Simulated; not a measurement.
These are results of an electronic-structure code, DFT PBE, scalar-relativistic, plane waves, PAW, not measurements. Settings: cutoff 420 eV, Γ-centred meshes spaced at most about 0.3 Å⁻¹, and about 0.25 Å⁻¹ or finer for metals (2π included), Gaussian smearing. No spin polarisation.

All energies are static (0 K, no zero-point motion).

Question: Which of these relaxed structures of NbPdSe₄ is the lowest in energy?
A. Space group P4/mmm (No. 123), tetragonal, a = 4.425 Å, c = 6.434 Å. Around Nb lie 8 Se at 2.72 Å; around Pd lie 8 Se at 2.75 Å; Se is surrounded by 2 Nb at 2.72 Å, 2 Pd at 2.75 Å and 6 Se at 3.13–3.26 Å.
B. Space group P4/mmm (No. 123), tetragonal, a = 3.121 Å, c = 14.346 Å. Around Nb lie 8 Se at 2.73 Å and 4 Nb at 3.12 Å; around Pd lie 8 Se at 2.77 Å and 4 Pd at 3.12 Å; Se on its first site is surrounded by 4 Nb at 2.73 Å and 5 Se at 3.12–3.22 Å; Se on its second site has 4 Pd at 2.77 Å, 4 Se at 3.12 Å and 1 Se at 3.34 Å.
C. Space group P6/mmm (No. 191), hexagonal, a = 4.751 Å, c = 5.884 Å. Around Nb lie 2 Pd at 2.94 Å and 12 Se at 3.04 Å; Pd has 2 Nb at 2.94 Å and 12 Se at 3.19 Å; Se has 4 Se at 2.63–2.74 Å, 3 Nb at 3.04 Å, 3 Pd at 3.19 Å and 1 Se at 3.26 Å.
D. Space group P-3m1 (No. 164), trigonal, a = 3.607 Å, c = 13.235 Å. Nb has 6 Se at 2.64 Å; Pd is surrounded by 6 Se at 2.50 Å; around Se on its first site lie 3 Pd at 2.50 Å; Se on its second site has 3 Nb at 2.64 Å.

Answer: D. The next of these, A, lies 259 meV/atom higher. Counting Se atoms around Nb and Pd (those within 1.25 times the shortest such distance or 1.15 times the sum of covalent radii; the shortest distance is added where it exceeds 1.18 times the sum of covalent radii): D has Nb 6, Pd 6; A has Nb 8, Pd 8; B has Nb 8, Pd 8; C has Nb 12, Pd 12 from 3.2 Å. C holds Se–Se nets (shortest 2.63 Å) (bonds between like non-metal atoms; other contacts aren't counted). All come from invented guesses.

For metals, differences of a few meV/atom aren't resolved. No dispersion correction is applied, so the spacing and binding between layers, chains or molecules are poorly described (P-3m1, P4/mmm at 23.3 Å³/atom), and this can change margins and order among such cells. In P-3m1, P4/mmm at 21.0 Å³/atom, P4/mmm at 23.3 Å³/atom, P6/mmm an odd number of electrons in the primitive cell allows no gap without spin; a larger cell or a magnetic state could open one. A magnetic state wasn't ruled out in cells without spin, among them P-3m1, P4/mmm at 21.0 Å³/atom, P4/mmm at 23.3 Å³/atom, P6/mmm. Cells relaxed within their symmetry can be saddle points. Some candidate types were left out of the draw beforehand, so a known form may be missing.
